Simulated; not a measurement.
K3Fe: from a trial structure to a relaxed crystal

The calculation used DFT PBE, scalar-relativistic, plane waves, PAW. Cutoff 420 eV, Γ-centred k mesh, Gaussian smearing, collinear spin, first started from parallel moments.

The start puts K3Fe on the anti-BiF3 (D0_3) structure type (Fm-3m, No. 225), with Fe in place of Bi, K in place of F, at a guessed volume.

```yaml
crystal:
  lattice:
    - [0.00000, 4.10182, 4.10182]
    - [4.10182, 0.00000, 4.10182]
    - [4.10182, 4.10182, 0.00000]
  atoms:
    - { symbol: K, position: [0.50000, 0.50000, 0.50000] }
    - { symbol: K, position: [0.25000, 0.25000, 0.25000] }
    - { symbol: K, position: [0.75000, 0.75000, 0.75000] }
    - { symbol: Fe, position: [0.00000, 0.00000, 0.00000] }
```

Cell and atoms relax at zero pressure; the relaxation can't lower the symmetry of the start.

Formation energies are uncorrected and refer to the elements' standard structures at the same level.

(1) Describe the relaxed structure.

(2) What are its volume, energy, gap and moment?

Results:

(1) It keeps Fm-3m (No. 225). The result has the BiF3 (D0_3) structure. Conventional cell: a = 9.060 Å. K on Wyckoff site b (1 atom of the primitive cell) has 8 K at 3.92 Å and 6 Fe at 4.53 Å; K on Wyckoff site c (2 atoms of the primitive cell) has 4 Fe at 3.92 Å, 4 K at 3.92 Å and 6 K at 4.53 Å; Fe has 8 K at 3.92 Å and 6 K at 4.53 Å.

```xyz
4
Lattice="0.0000 4.5300 4.5300 4.5300 0.0000 4.5300 4.5300 4.5300 0.0000" Properties=species:S:1:pos:R:3 pbc="T T T"
K     4.5300    4.5300    4.5300
K     2.2650    2.2650    2.2650
K     6.7950    6.7950    6.7950
Fe    0.0000    0.0000    0.0000
```

(2) The volume per atom is 46.48 Å³. The density is 1.55 g/cm³ and the energy over the elements is 0.78 eV/atom. The gap on the 10×10×10 mesh is 0 eV (a metal), the net moment per atom is 0.75 μB and the largest site moment is 3.25 μB.

The final run used a 10×10×10 mesh on its 4-atom cell and 0.10 eV smearing. For metals, differences of a few meV/atom aren't resolved. A structure relaxed within its symmetry needn't be a true minimum.

Cost: 3 runs of about 5.7 core-minutes in all, on Arm Neoverse V1 (shared hosts).